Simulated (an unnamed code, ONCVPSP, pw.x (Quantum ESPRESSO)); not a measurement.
## From atom to crystal: ONCV potential for B

B, optimised norm-conserving Vanderbilt (ONCV), made with ONCVPSP 4.0.1.1 (patched build) (PBE, scalar-relativistic). Core [He], reference 2s2 2p1. Waves: 2s: rc 1.15 bohr, ncon 3, nbas 7, qcut 4.9 1/bohr, 2 projectors, debl 3.4 Ha; 2p: rc 3.25 bohr, ncon 4, nbas 7, qcut 5.3 1/bohr, 2 projectors, debl 1 Ha; d scattering state at 0.36 Ha: rc 3.50 bohr, ncon 5, nbas 9, qcut 2.7 1/bohr, 1 projector. Local part: polynomial inside 1.10 bohr (lpopt 1, dvloc0 0 Ha). Core correction: Teter function, fcfact 2.5, rcfact 1.1.

Crystal test: fcc B in pw.x 7.5, no spin, 18³ k-points, Fermi–Dirac smearing 0.01 Ry, cutoffs 75/300 Ry. The reference is all-electron LAPW (unnamed code) with the same functional, mesh and smearing; V0 and B0 come from Birch–Murnaghan fits to the pressures at five volumes. Errors are pseudo minus all-electron; Δ is the rms difference of the E(V) curves that follow from these fits, minima aligned, over ±6 % about the mean V0. Mesh and smearing are coarse, so the numbers serve the comparison and aren't converged zero-temperature values; the lattice is a test structure that the element need not adopt.

All-electron: a0 = 2.867 Å (V0 = 5.89 Å³/atom), B0 = 270.8 GPa.

Question: How far does the potential miss the all-electron equation of state?

Answer: converged, but broken (pressure over 100 GPa off). The pressure does not cross zero within the volumes sampled, so no fit is given. The largest radius (3.50 bohr) exceeds half the bond length (1.92 bohr), so the spheres overlap, which is one possible source of error among others. The generator flags a localised state at positive energy (d at 32 eV). The pseudo pressure rises with volume over the whole range, a mechanical instability. A pressure error of this size marks a broken potential; the numbers have no physical meaning.

```json
{"V (Å³/atom)": "5.603", "P all-electron (GPa)": "14.83", "P pseudo (GPa)": "-123.07"}
{"V (Å³/atom)": "5.751", "P all-electron (GPa)": "6.76", "P pseudo (GPa)": "-111.87"}
{"V (Å³/atom)": "5.898", "P all-electron (GPa)": "-0.40", "P pseudo (GPa)": "-102.41"}
{"V (Å³/atom)": "6.045", "P all-electron (GPa)": "-6.74", "P pseudo (GPa)": "-94.47"}
{"V (Å³/atom)": "6.193", "P all-electron (GPa)": "-12.37", "P pseudo (GPa)": "-87.83"}
```

Question: At the middle volume, how do free energy and pressure move when the wave cutoff is lowered (ecutrho kept at four times it)?

Answer:

```tsv
cutoff (Ry)	shift of F (meV/atom)	shift of P (GPa)
34	+25.0	+3.63
45	+7.6	-0.38
60	+0.4	-0.09
```

Input at the middle volume:

```
&control
  calculation='scf', prefix='x', pseudo_dir='./', outdir='./tmp', tstress=.true., disk_io='low'
/
&system
  ibrav=0, nat=1, ntyp=1, ecutwfc=75, ecutrho=300, nbnd=8,
  occupations='smearing', smearing='fd', degauss=0.01
/
&electrons
  conv_thr=1e-09, mixing_beta=0.4, electron_maxstep=70
/
ATOMIC_SPECIES
B 1.0 B.UPF
CELL_PARAMETERS angstrom
  0.00000000 1.43403007 1.43403007
  1.43403007 0.00000000 1.43403007
  1.43403007 1.43403007 0.00000000
ATOMIC_POSITIONS crystal
B 0.0000 0.0000 0.0000
K_POINTS automatic
18 18 18 0 0 0
```

```bash
pw.x < B.scf.in > B.scf.out
```

Lines of the output:

```
Message from routine setup:
     using ibrav=0 with symmetry is DISCOURAGED, use correct ibrav instead
     lattice parameter (alat)  =       3.8324  a.u.
     unit-cell volume          =      39.8017 (a.u.)^3
     number of electrons       =         3.00
     number of Kohn-Sham states=            8
     kinetic-energy cutoff     =      75.0000  Ry
     charge density cutoff     =     300.0000  Ry
     scf convergence threshold =      1.0E-09
     Exchange-correlation= PBE
     number of k points=   195  Fermi-Dirac smearing, width (Ry)=  0.0100
     iteration #  1     ecut=    75.00 Ry     beta= 0.40
     total energy              =      -5.66747346 Ry
     estimated scf accuracy    <       0.00660687 Ry
     iteration #  2     ecut=    75.00 Ry     beta= 0.40
     total energy              =      -5.66703112 Ry
     estimated scf accuracy    <       0.00229053 Ry
     iteration #  3     ecut=    75.00 Ry     beta= 0.40
     total energy              =      -5.66705859 Ry
     estimated scf accuracy    <       0.00000249 Ry
     iteration #  4     ecut=    75.00 Ry     beta= 0.40
     c_bands:  1 eigenvalues not converged
     c_bands:  1 eigenvalues not converged
     c_bands:  1 eigenvalues not converged
     c_bands:  1 eigenvalues not converged
     c_bands:  1 eigenvalues not converged
     c_bands:  1 eigenvalues not converged
     c_bands:  2 eigenvalues not converged
     c_bands:  1 eigenvalues not converged
     [... 4 repeated lines left out ...]
     total energy              =      -5.66705937 Ry
     estimated scf accuracy    <       0.00000024 Ry
     iteration #  5     ecut=    75.00 Ry     beta= 0.40
     [... 1 repeated lines left out ...]
     the Fermi energy is    14.0114 ev
!    total energy              =      -5.66705938 Ry
     estimated scf accuracy    <          9.0E-10 Ry
     smearing contrib. (-TS)   =      -0.00097447 Ry
     The total energy is F=E-TS. E is the sum of the following terms:
     one-electron contribution =       4.20737873 Ry
     hartree contribution      =       0.01118208 Ry
     xc contribution           =      -2.27119285 Ry
     ewald contribution        =      -7.61345288 Ry
     convergence has been achieved in   5 iterations
          total   stress  (Ry/bohr**3)                   (kbar)     P=    -1024.08
```

The run at the middle volume (195 k-points, 5 iterations) took about 5.4 s on one core of a shared host (Intel(R) Xeon(R) 6975P-C, 192 threads, 378 GiB, load 16).
